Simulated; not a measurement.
**Orderings of Ta4Al on the bcc lattice**

Level of theory: DFT PBE, scalar-relativistic, plane waves, PAW. All cells share a 420 eV cutoff and Γ-centred k meshes spaced about 0.3 Å⁻¹ or finer (0.25 for metals, 2π included). No spin polarisation.

All energies are static (0 K, no zero-point motion). Each row is a relaxed arrangement of Ta and Al on shared sites of the bcc type. The column n gives the unlike atoms among the 8 nearest shared sites, averaged over those sites; energies count from the lowest row.

| row | space group | source | atoms | n (of 8) | V (Å³/atom) | gap on mesh (eV) | ΔE (meV/atom) |
| --- | --- | --- | --- | --- | --- | --- | --- |
| 1 | Fmmm (No. 69) | invented | 5 | 1.60 | 17.80 | 0 | 35 |
| 2 | R-3m (No. 166) | invented | 5 | 3.20 | 17.89 | 0 | ? |
| 3 | I4/m (No. 87) | invented | 5 | 3.20 | 18.03 | 0 | 63 |
| 4 | I4/mmm (No. 139) | invented | 5 | 3.20 | 17.71 | 0 | 0 |

The cell of row 2:

```
Ta Al
1.0
     2.33554    1.34842    4.73338
    -2.33554    1.34842    4.73338
     0.00000   -2.69685    4.73338
Ta Al
4 1
Direct
  0.40109 0.40109 0.40109
  0.59891 0.59891 0.59891
  0.79757 0.79757 0.79757
  0.20243 0.20243 0.20243
  0.00000 0.00000 0.00000
```

Task: Estimate the missing energy, and say where the row ranks.

Result: 96 meV/atom, above row 3, the highest. The count n alone doesn't order these rows. Rows 2 and 3 share n and still differ by 33 meV/atom, so farther pairs, strain or a change of electronic state count too. Row 2: Ta on its first site has 5 Ta at 2.81–2.84 Å, 3 Al at 2.86 Å and 6 Ta at 3.31 Å; Ta on its second site is surrounded by 7 Ta at 2.82–2.88 Å, 1 Al at 2.87 Å, 3 Al at 3.28 Å and 3 Ta at 3.31 Å; Al has 8 Ta at 2.86–2.87 Å and 6 Ta at 3.28 Å.

These runs have no spin–orbit coupling, which can matter for Ta. The one arrangement computed on the fcc type lies 118 meV/atom higher than the lowest row. Only small cells were tried. Some structure types and database cells were kept out of the candidates from the start, so a known form may be missing.

Wall-clock times, where recorded: PBE cell relaxation (10 runs, 5 atoms), 10 s to 4.3 min each on one thread; PBE phonon run, 5.6 min on 3 threads. They ran on Intel Xeon at 2.7 GHz. Launch command of the longest: `dft run input.yaml --threads 3 --pin off --max-ram 7680MiB --backend cpu --events-out ev --progress --plain --runs-dir out`. This isn't a like-for-like benchmark. The hosts were shared, so the times are rough. The program was a development build.
